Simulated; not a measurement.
## Energy ranking of Co3Si4Ru structures

Theory: DFT PBE, scalar-relativistic, plane waves, PAW. Settings: cutoff 420 eV, Γ-centred meshes spaced at most about 0.3 Å⁻¹, and about 0.25 Å⁻¹ or finer for metals (2π included), Gaussian smearing. Spin is collinear.

The zero of energy is the elements' standard structures at the same level; no fitted shifts are applied.

These are static total energies at zero pressure. Only the structures computed here compete, so a lower one can exist. For metals, differences of a few meV/atom aren't resolved. Another magnetic order may lie lower.

Invented guesses were relaxed alike, and ends that match in structure, energy and magnetic state were merged. ΔE counts from the first row. Coordination counts Si atoms around Co and Ru (those within 1.25 times the shortest such distance or 1.15 times the sum of covalent radii, 1.27 where that leaves under three). The ends were matched against large subsets of the Crystallography Open Database and the Materials Project, so a missing match doesn't prove that a structure is unreported.

```tsv
#	reached from	type and space group	atoms	Å³/atom	coordination	ΔE (meV/atom)	gap on mesh (eV)	moments	in databases
1	Ru/Co ordered on a cell of SiRu	P4/mmm (No. 123)	8	11.3	Co 8, Ru 8	0	0.00	parallel, 0.4 μB	no match
2	Ru/Co ordered on a cell of SiRu	P4/mmm (No. 123)	8	11.3	Co 8, Ru 8	11	0.00	parallel, 0.4 μB	no match
3	Ru/Co ordered on a cell of SiRu	P4/mmm (No. 123)	8	11.4	Co 8, Ru 8	31	0.00	parallel, 0.5 μB	no match
4	Ru/Co ordered on a cell of SiRu	Im-3m (No. 229)	8	11.4	Co 8, Ru 8	40	0.00	parallel, 0.7 μB	no match
```

The lowest: Space group P4/mmm (No. 123), tetragonal, a = 2.864 Å, c = 11.000 Å. Si on its first site has 4 Co at 2.42 Å, 4 Ru at 2.52 Å, 1 Si at 2.66 Å and 5 Si at 2.86–3.00 Å; Si on its second site has 8 Co at 2.43 Å, 2 Si at 2.66–2.68 Å and 4 Si at 2.86 Å; Ru is surrounded by 8 Si at 2.52 Å, 2 Co at 2.82 Å and 4 Ru at 2.86 Å; around Co on a site of symmetry 4mm lie 8 Si at 2.42–2.43 Å, 1 Co at 2.68 Å, 1 Ru at 2.82 Å and 4 Co at 2.86 Å; Co on a site of symmetry 4/mmm is surrounded by 8 Si at 2.43 Å, 2 Co at 2.68 Å and 4 Co at 2.86 Å. Its energy over the elements is −0.44 eV/atom. Whether it is stable depends on the other phases of the system, which aren't compared here. An observed structure of this formula, if there is one, may be missing.

```cif
data_structure
_symmetry_space_group_name_H-M 'P4/mmm'
_symmetry_Int_Tables_number 123
_cell_length_a 2.8636
_cell_length_b 2.8636
_cell_length_c 11.0003
_cell_angle_alpha 90.000
_cell_angle_beta 90.000
_cell_angle_gamma 90.000
_cell_volume 90.20
loop_
_atom_site_label
_atom_site_type_symbol
_atom_site_symmetry_multiplicity
_atom_site_Wyckoff_symbol
_atom_site_fract_x
_atom_site_fract_y
_atom_site_fract_z
_atom_site_occupancy
Si1 Si 2 h 0.50000 0.50000 0.86378 1
Si2 Si 2 h 0.50000 0.50000 0.37825 1
Ru1 Ru 1 a 0.00000 0.00000 0.00000 1
Co1 Co 2 g 0.00000 0.00000 0.74377 1
Co2 Co 1 b 0.00000 0.00000 0.50000 1
```

The second: Space group P4/mmm (No. 123), tetragonal, a = 5.559 Å, c = 2.929 Å. Si is surrounded by 6 Co at 2.39–2.45 Å, 2 Ru at 2.51 Å, 2 Si at 2.68 Å and 4 Si at 2.88–2.93 Å; around Ru lie 8 Si at 2.51 Å, 4 Co at 2.78 Å and 2 Ru at 2.93 Å; around Co on a site of symmetry mmm lie 8 Si at 2.45 Å, 2 Ru at 2.78 Å and 4 Co at 2.78–2.93 Å; around Co on a site of symmetry 4/mmm lie 8 Si at 2.39 Å and 6 Co at 2.78–2.93 Å. Counting Si atoms around Co and Ru, the first and the second both have Co 8, Ru 8. Cells relaxed within their symmetry can be saddle points.

```cif
data_structure
_symmetry_space_group_name_H-M 'P 1'
_symmetry_Int_Tables_number 1
_cell_length_a 5.5590
_cell_length_b 5.5590
_cell_length_c 2.9289
_cell_angle_alpha 90.000
_cell_angle_beta 90.000
_cell_angle_gamma 90.000
_cell_volume 90.51
loop_
_atom_site_label
_atom_site_type_symbol
_atom_site_fract_x
_atom_site_fract_y
_atom_site_fract_z
_atom_site_occupancy
Si1 Si 0.25919 0.25919 0.50000 1
Si2 Si 0.25919 0.74081 0.50000 1
Si3 Si 0.74081 0.25919 0.50000 1
Si4 Si 0.74081 0.74081 0.50000 1
Ru1 Ru 0.00000 0.00000 0.00000 1
Co1 Co 0.00000 0.50000 0.00000 1
Co2 Co 0.50000 0.00000 0.00000 1
Co3 Co 0.50000 0.50000 0.00000 1
```

Some types were kept out of the candidates beforehand, so the set may lack a known form.
